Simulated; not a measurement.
A free-standing Janus 2H monolayer of TiSeTe, relaxed with r2SCAN. In-plane lattice: a = 3.632 Å, b = 3.632 Å, γ = 120.0°; thickness between the outer nuclei 3.34 Å. Ti is surrounded by 3 Se at 2.56 Å and 3 Te at 2.82 Å; Se is surrounded by 3 Ti at 2.56 Å; Te is surrounded by 3 Ti at 2.82 Å.

```
CELL_PARAMETERS angstrom
3.63204 0.00000 0.00000
-1.81602 3.14544 0.00000
0.00000 0.00000 31.28143
ATOMIC_POSITIONS crystal
Ti 0.33333 0.66667 0.29219
Se 0.66667 0.33333 0.33889
Te 0.66667 0.33333 0.23205
```
The sheet repeats along a and b alone.

3 runs of a plane-wave code on this cell differ in the functional (and in the settings that go with it). Levels are in eV from each run's valence top; v1 is the last filled band, c1 the first empty one.

Run A, mean stress -0.5 N/m (compression positive):

| point | v4 | v3 | v2 | v1 | c1 | c2 |
| --- | --- | --- | --- | --- | --- | --- |
| Γ | -1.81 | -1.26 | 0.00 | 0.00 | 2.23 | 3.41 |
| M | -3.26 | -2.28 | -0.90 | -0.49 | 0.94 | 2.70 |
| K | -3.63 | -3.09 | -2.80 | -0.94 | 1.53 | 2.65 |
| Γ–M (0.84) | -3.36 | -2.23 | -0.91 | -0.48 | 0.95 | 2.72 |

Run B, mean stress +4.6 N/m (compression positive):

| point | v4 | v3 | v2 | v1 | c1 | c2 |
| --- | --- | --- | --- | --- | --- | --- |
| Γ | -2.53 | -1.99 | 0.00 | 0.00 | 7.85 | 8.11 |
| M | -4.56 | -3.53 | -1.59 | -1.01 | 6.26 | 8.98 |
| K | -4.96 | -4.34 | -3.97 | -1.70 | 7.35 | 8.29 |
| Γ–M (0.84) | -4.69 | -3.46 | -1.59 | -0.97 | 6.33 | 8.72 |

Run C, mean stress -0.5 N/m (compression positive):

| point | v4 | v3 | v2 | v1 | c1 | c2 |
| --- | --- | --- | --- | --- | --- | --- |
| Γ | -1.88 | -1.31 | 0.00 | 0.00 | 3.19 | 4.21 |
| M | -3.39 | -2.39 | -0.96 | -0.52 | 1.82 | 3.59 |
| K | -3.76 | -3.21 | -2.90 | -1.01 | 2.42 | 3.64 |
| Γ–M (0.84) | -3.48 | -2.35 | -0.96 | -0.51 | 1.83 | 3.61 |

Problem. Match the runs to HSE06, r2SCAN0, Hartree-Fock.

Solution. A is HSE06, B is Hartree-Fock, C is r2SCAN0. In order of the gap: HSE06 0.94, r2SCAN0 1.82, Hartree-Fock 6.26 eV.

No spin polarisation. The prototype was imposed, so other structures may be more stable.

No spin-orbit coupling is included; it can move band edges with weight on the heavy atoms by tenths of an eV.

The stress of a hybrid is loosely converged in these runs.

The meshes of the hybrids are coarse, so their gaps aren't converged to the digits shown.

Cost: 6 timed runs behind this (inputs of 3 atoms) took 2.8 s to 2.4 min of wall time each (median 47 s), on 4 threads of AMD EPYC 9R45 (Zen 5). Among them: r2SCAN relaxation, 18 s; HSE06 single point, 76 s; r2SCAN0 single point, 2.4 min. Launch command: `dft run input.yaml --threads 4 --pin off --max-ram 5529MiB --backend cpu --events-out ev --progress --plain --runs-dir out`. The times give a sense of scale, and aren't a controlled comparison. The hosts were shared, and the program was a development build.
